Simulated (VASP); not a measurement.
# GaN in VASP: single point with PBE

Aim: the single point of GaN with PBE.

Everything below comes from runs of VASP 6.6.1. Logs are shortened: lines on timing, memory, paths and dates and some standing lists are left out, and cuts for length are marked.

## (1) Starting point

The cell holds a slab with vacuum, 12 atoms: a = 3.220 Å, b = 5.239 Å, c = 20.507 Å, α = 90.00°, β = 90.00°, γ = 90.00°.

The cell was built by a generator and needn't be a form met in nature.

## (2) Single point, PBE

Input file INCAR:

```
ALGO     = Fast           # electronic algorithm
DIPOL    = 0.5 0.5 0.500
EDIFF    = 1E-6           # SCF threshold, eV
ENCUT    = 520            # plane-wave cutoff, eV
GGA      = PE             # functional
IDIPOL   = 3            
ISIF     = 2              # what is computed and relaxed
ISMEAR   = 0              # smearing method
LASPH    = True           # aspherical terms in the spheres
LCHARG   = True           # write CHGCAR
LDIPOL   = True         
LELF     = True           # ELF
LREAL    = False          # projectors in reciprocal space
LVACPOTAV= True         
LVHAR    = True         
LWAVE    = False          # write WAVECAR
NBANDS   = 66             # bands
NELM     = 100            # most SCF steps
PREC     = Accurate       # precision mode
SIGMA    = 0.03           # smearing width, eV
```

Input file KPOINTS:

```
k-points
0
Gamma
  8 6 1
```

Input file POSCAR:

```
GaN
1.0
    3.2200509556      0.0000000000      0.0000000000
    0.0000000000      5.2388916801      0.0000000000
    0.0000000000      0.0000000000     20.5068245971
Ga N
6 6
Direct
    0.5000000000     -0.0270553966      0.3553370599
    1.0000000000      0.5069468987      0.3808190322
    1.0000000000      0.0024304413      0.4806656939
    0.5000000000      0.5024304819      0.5193326340
    0.5000000000      0.0069469107      0.6191793251
    1.0000000000      0.4729445249      0.6446613294
    0.5000000000      0.6275674489      0.3423053180
    1.0000000000      0.1320365817      0.3854781619
    1.0000000000      0.6270740729      0.4772306833
    0.5000000000      0.1270740949      0.5227676489
    0.5000000000      0.6320365315      0.6145201871
    1.0000000000      0.1275674093      0.6576930817
```

Potentials or basis: VASP PAW PBE potentials, release 64 (Ga_d, N).

Started as:

```
> cat potpaw_PBE.64/Ga_d/POTCAR potpaw_PBE.64/N/POTCAR > POTCAR
> mpirun -np 1 vasp_std > vasp.out
```

OUTCAR:

```text
EDIFF = 1E-6
   ENCUT = 520
   GGA = PE
   ISIF = 2
   ISMEAR = 0
   LASPH = True
   LREAL = False
   NELM = 100
   PREC = Accurate

 ion  position               nearest neighbor table
   1  0.500  0.973  0.355-   7 1.83   8 1.92   8 1.92
   2  0.000  0.507  0.381-   7 1.90   7 1.90   8 1.97   9 2.07
   3  0.000  0.002  0.481-  10 1.94  10 1.94   9 1.97   8 2.07
   4  0.500  0.502  0.519-   9 1.94   9 1.94  10 1.97  11 2.07
   5  0.500  0.007  0.619-  12 1.90  12 1.90  11 1.97  10 2.07
   6  0.000  0.473  0.645-  12 1.83  11 1.92  11 1.92
   7  0.500  0.628  0.342-   1 1.83   2 1.90   2 1.90
   8  0.000  0.132  0.385-   1 1.92   1 1.92   2 1.97   3 2.07
   9  0.000  0.627  0.477-   4 1.94   4 1.94   3 1.97   2 2.07
  10  0.500  0.127  0.523-   3 1.94   3 1.94   4 1.97   5 2.07
  11  0.500  0.632  0.615-   6 1.92   6 1.92   5 1.97   4 2.07
  12  0.000  0.128  0.658-   6 1.83   5 1.90   5 1.90

  LATTYP: Found a simple orthorhombic cell.
 ALAT       =     3.2200509556
 B/A-ratio  =     1.6269592476
 C/A-ratio  =     6.3684782880

  Lattice vectors:

 A1 = (   3.2200509556,   0.0000000000,   0.0000000000)
 A2 = (   0.0000000000,   5.2388916801,   0.0000000000)
 A3 = (   0.0000000000,   0.0000000000,  20.5068245971)

Analysis of symmetry for initial positions (statically):
=====================================================================
 Subroutine PRICEL returns:
 Original cell was already a primitive cell.

 Routine SETGRP: Setting up the symmetry group for a
 simple orthorhombic supercell.

 Subroutine GETGRP returns: Found  4 space group operations
 (whereof  2 operations were pure point group operations)
 out of a pool of  8 trial point group operations.

The static configuration has the point symmetry C_1h.
 The point group associated with its full space group is C_2v.

Analysis of symmetry for dynamics (positions and initial velocities):
=====================================================================
 Subroutine PRICEL returns:
 Original cell was already a primitive cell.

 Routine SETGRP: Setting up the symmetry group for a
 simple orthorhombic supercell.

 Subroutine GETGRP returns: Found  4 space group operations
 (whereof  2 operations were pure point group operations)
 out of a pool of  8 trial point group operations.

The dynamic configuration has the point symmetry C_1h.
 The point group associated with its full space group is C_2v.

 Subroutine INISYM returns: Found  4 space group operations
 (whereof  2 operations are pure point group operations),
 and found     1 'primitive' translations

----------------------------------------------------------------------------------------

                                     Primitive cell

  volume of cell :     345.9398

  direct lattice vectors                    reciprocal lattice vectors
     3.220050956  0.000000000  0.000000000     0.310554092  0.000000000  0.000000000
     0.000000000  5.238891680  0.000000000     0.000000000  0.190880068  0.000000000
     0.000000000  0.000000000 20.506824597     0.000000000  0.000000000  0.048764254

  length of vectors
     3.220050956  5.238891680 20.506824597     0.310554092  0.190880068  0.048764254

  position of ions in fractional coordinates (direct lattice)
     0.500000000  0.972944603  0.355337060
     0.000000000  0.506946899  0.380819032
     0.000000000  0.002430441  0.480665694
     0.500000000  0.502430482  0.519332634
     0.500000000  0.006946911  0.619179325
     0.000000000  0.472944525  0.644661329
     0.500000000  0.627567449  0.342305318
     0.000000000  0.132036582  0.385478162
     0.000000000  0.627074073  0.477230683
     0.500000000  0.127074095  0.522767649
     0.500000000  0.632036531  0.614520187
     0.000000000  0.127567409  0.657693082

  ion indices of the primitive-cell ions
   primitive index   ion index
                 1           1
                 2           2
                 3           3
                 4           4
                 5           5
                 6           6
                 7           7
                 8           8
                 9           9
                10          10
                11          11
                12          12

----------------------------------------------------------------------------------------

 KPOINTS: k-points

Automatic generation of k-mesh.
 Grid dimensions read from file:
 generate k-points for:    8    6    1

 Generating k-lattice:

  Cartesian coordinates                     Fractional coordinates (reciprocal lattice)
     0.038819261  0.000000000  0.000000000     0.125000000  0.000000000  0.000000000
     0.000000000  0.031813345  0.000000000     0.000000000  0.166666667  0.000000000
     0.000000000  0.000000000  0.048764254     0.000000000  0.000000000  1.000000000

  Length of vectors
     0.038819261  0.031813345  0.048764254

  Shift w.r.t. Gamma in fractional coordinates (k-lattice)
     0.000000000  0.000000000  0.000000000

 Subroutine IBZKPT returns following result:
 ===========================================

 Found     20 irreducible k-points:

 Following reciprocal coordinates:
            Coordinates               Weight
  0.000000  0.000000  0.000000      1.000000
  0.125000  0.000000  0.000000      2.000000
  0.250000  0.000000  0.000000      2.000000
  0.375000  0.000000  0.000000      2.000000
  0.500000  0.000000  0.000000      1.000000
  0.000000  0.166667  0.000000      2.000000
[... 12 lines left out ...]
  0.375000  0.500000  0.000000      2.000000
  0.500000  0.500000  0.000000      1.000000
   k-points           NKPTS =     20   k-points in BZ     NKDIM =     20   number of bands    NBANDS=     66
   number of dos      NEDOS =    301   number of ions     NIONS =     12
   total plane-waves  NPLWV = 153600
   dimension x,y,z NGX =    24 NGY =   40 NGZ =  160
   dimension x,y,z NGXF=    48 NGYF=   80 NGZF=  320
   ions per type =               6   6
   NGX,Y,Z   is equivalent  to a cutoff of  12.39, 12.69, 12.97 a.u.
   NGXF,Y,Z  is equivalent  to a cutoff of  24.78, 25.39, 25.94 a.u.
 SYSTEM =  unknown system
   PREC   = accura    normal or accurate (medium, high low for compatibility)
   ISTART =      0    job   : 0-new  1-cont  2-samecut
   ICHARG =      2    charge: 1-file 2-atom 10-const
   ISPIN  =      1    spin polarized calculation?
   LNONCOLLINEAR =      F non collinear calculations
   LSORBIT =      F    spin-orbit coupling
   LASPH  =      T    aspherical Exc in radial PAW
   ENCUT  =  520.0 eV  38.22 Ry    6.18 a.u.   5.99  9.74 38.13*2*pi/ulx,y,z
   NELM   =    100;   NELMIN=  2; NELMDL= -5     # of ELM steps
   EDIFF  = 0.1E-05   stopping-criterion for ELM
   LREAL  =      F    real-space projection
   EDIFFG = 0.1E-04   stopping-criterion for IOM
   NSW    =      0    number of steps for IOM
   IBRION =     -1    ionic relax: 0-MD 1-quasi-New 2-CG
   NFREE  =      0    steps in history (QN), initial steepest desc. (CG)
   ISIF   =      2    stress and relaxation
   ISYM   =      2    0-nonsym 1-usesym 2-fastsym
   POTIM  = 0.5000    time-step for ionic-motion
   TEBEG  =    0.0;   TEEND  =   0.0 temperature during run
   PSTRESS=    0.0 pullay stress
   NELECT =     108.0000    total number of electrons
   NUPDOWN=      -1.0000    fix difference up-down
   EMIN   =  10.00;   EMAX   =-10.00  energy-range for DOS
   EFERMI =   0.00;   METHOD = LEGACY
   ISMEAR =     0;   SIGMA  =   0.03  broadening in eV -4-tet -1-fermi 0-gaus
   EFERMI_NEDOS =   21; number of points for ismear=-14 and -15
   IALGO  =     68    algorithm
   IMIX   =      4    mixing-type and parameters
     AMIX     =   0.40;   BMIX     =  1.00
     AMIX_MAG =   1.60;   BMIX_MAG =  1.00
  volume/ion in A,a.u.               =      28.83       194.54
  Fermi-wavevector in a.u.,A,eV,Ry     =   1.110578  2.098689 16.781213  1.233384
  Thomas-Fermi vector in A             =   2.247132
   LORBIT       =      0    0 simple, 1 ext, 2 COOP (PROOUT), +10 PAW based schemes
   GGA     = PE    functional components
   LHFCALC =     F    Hartree Fock is set to
   AEXX    =    0.0000 exact exchange contribution
   IVDW    =     0    specifies the selected vdW correction
   LEPSILON=     F    determine dielectric tensor
   LRPA    =     F    only Hartree local field effects (RPA)
 non-spin polarized calculation
 RMM-DIIS sequential band-by-band and
 Gauss-broadening in eV      SIGMA  =   0.03
  energy-cutoff  :      520.00
  volume of cell :      345.94
 maximum number of plane-waves:      9372
 NGX is ok and might be reduce to    24
   NGX = 11   NGY = 19   NGZ = 77

 number of electron     108.0000037 magnetization

 dipolmoment           0.000000      0.000000      0.000937 electrons x Angstroem

 Free energy of the ion-electron system (eV)
  ---------------------------------------------------
  ext. energy  EPLUGINS =         0.00000000
  ---------------------------------------------------
  free energy    TOTEN  =       -69.74940477 eV

  energy without entropy =      -69.74940477  energy(sigma->0) =      -69.74940477

 E-fermi :  -1.1605     XC(G=0):  -5.3597

 val. band max:       -1.2929355571   @ k =   0.1250   0.0000   0.0000
 cond. band min:       0.1932757857   @ k =   0.0000   0.0000   0.0000
 fundamental gap:      1.4862113428
 Fermi energy:        -1.1605380536

 k-point     1 :       0.0000    0.0000    0.0000
  band No.  band energies     occupation
      1     -17.1339      2.00000
      2     -16.9359      2.00000
      3     -16.4951      2.00000
      4     -16.2479      2.00000
      5     -16.1420      2.00000
      6     -16.1055      2.00000
[... 58 lines left out ...]
     65       5.0742      0.00000
     66       6.8886      0.00000

 k-point     2 :       0.1250    0.0000    0.0000
  band No.  band energies     occupation
      1     -17.0429      2.00000
      2     -16.8696      2.00000
      3     -16.4456      2.00000
      4     -16.2254      2.00000
      5     -16.1236      2.00000
      6     -16.0943      2.00000
[... 1300 lines left out ...]
     65       6.5148      0.00000
     66       7.4106      0.00000

------------------------ aborting loop because EDIFF is reached ----------------------------------------

  FORCE on cell =-STRESS in cart. coord.  units (eV):
  Direction    XX          YY          ZZ          XY          YZ          ZX
  --------------------------------------------------------------------------------------
  -------------------------------------------------------------------------------------
  Total        3.1982613      2.7667075     -0.0099035      0.0000000      0.0000000      0.0000000
  in kB       14.8123494     12.8136616     -0.0458670      0.0000000      0.0000000      0.0000000
  external PRESSURE =       9.1933813 kB  Pullay stress =       0.0000000 kB

 VOLUME and BASIS-vectors are now :
 -----------------------------------------------------------------------------
  energy-cutoff  :      520.00
  volume of cell :      345.94
      direct lattice vectors                 reciprocal lattice vectors
     3.220050956  0.000000000  0.000000000     0.310554092  0.000000000  0.000000000
     0.000000000  5.238891680  0.000000000     0.000000000  0.190880068  0.000000000
     0.000000000  0.000000000 20.506824597     0.000000000  0.000000000  0.048764254

 POSITION                                       TOTAL-FORCE (eV/Angst)
 -----------------------------------------------------------------------------------
      1.61003      5.09715      7.28683         0.000000     -0.019389     -0.004377
      0.00000      2.65584      7.80939         0.000000      0.001908     -0.016166
      0.00000      0.01273      9.85693         0.000000     -0.001748      0.015575
      1.61003      2.63218     10.64986         0.000000     -0.001748     -0.015575
      1.61003      0.03639     12.69740         0.000000      0.001908      0.016166
      0.00000      2.47771     13.21996         0.000000     -0.019389      0.004377
      1.61003      3.28776      7.01960         0.000000      0.009506      0.008017
      0.00000      0.69173      7.90493         0.000000      0.009451     -0.009800
      0.00000      3.28517      9.78649         0.000000      0.000271      0.008795
      1.61003      0.66573     10.72030         0.000000      0.000271     -0.008795
      1.61003      3.31117     12.60186         0.000000      0.009451      0.009800
      0.00000      0.66831     13.48720         0.000000      0.009506     -0.008017
 -----------------------------------------------------------------------------------
    total drift:                                0.000000     -0.000195      0.228933

  FREE ENERGIE OF THE ION-ELECTRON SYSTEM (eV)
  ---------------------------------------------------
  free  energy   TOTEN  =       -69.7494047746 eV

  energy  without entropy=      -69.7494047746  energy(sigma->0) =      -69.74940477

 vacuum level on the upper side and lower side of the slab         4.366         4.356
```

Wall time 9.3 min (1 thread of Intel Xeon 6975P-C (Granite Rapids), shared host); peak memory 0.57 GiB.

Results:

- Free energy: -69.7494 eV
- Largest force: 0.020 eV/Å
- Band gap on the k mesh: 1.49 eV, indirect (least direct gap 1.54 eV)
- Ionisation potential of the upper face: 5.66 eV

Forces on the atoms (eV/Å):
```
Ga   0.000 -0.019 -0.004
Ga   0.000  0.002 -0.016
Ga   0.000 -0.002  0.016
Ga   0.000 -0.002 -0.016
Ga   0.000  0.002  0.016
Ga   0.000 -0.019  0.004
N    0.000  0.010  0.008
N    0.000  0.009 -0.010
N    0.000  0.000  0.009
N    0.000  0.000 -0.009
N    0.000  0.009  0.010
N    0.000  0.010 -0.008
```

Levels at points of the mesh, in eV from the valence-band top:
| k point | band 52 | band 53 | band 54 | band 55 | band 56 | band 57 |
| --- | --- | --- | --- | --- | --- | --- |
| (0.00, 0.00, 0.00) | -0.31 | -0.12 | -0.06 | 1.49 | 2.55 | 4.10 |
| (0.50, 0.00, 0.00) | -1.34 | -0.46 | -0.45 | 3.41 | 3.42 | 5.56 |
| (0.00, 0.50, 0.00) | -0.64 | -0.21 | -0.20 | 3.05 | 3.06 | 4.30 |
| (0.50, 0.50, 0.00) | -1.65 | -0.40 | -0.39 | 3.25 | 3.25 | 4.68 |

Expect the measured gap to be larger: semilocal functionals such as PBE lack the derivative discontinuity.
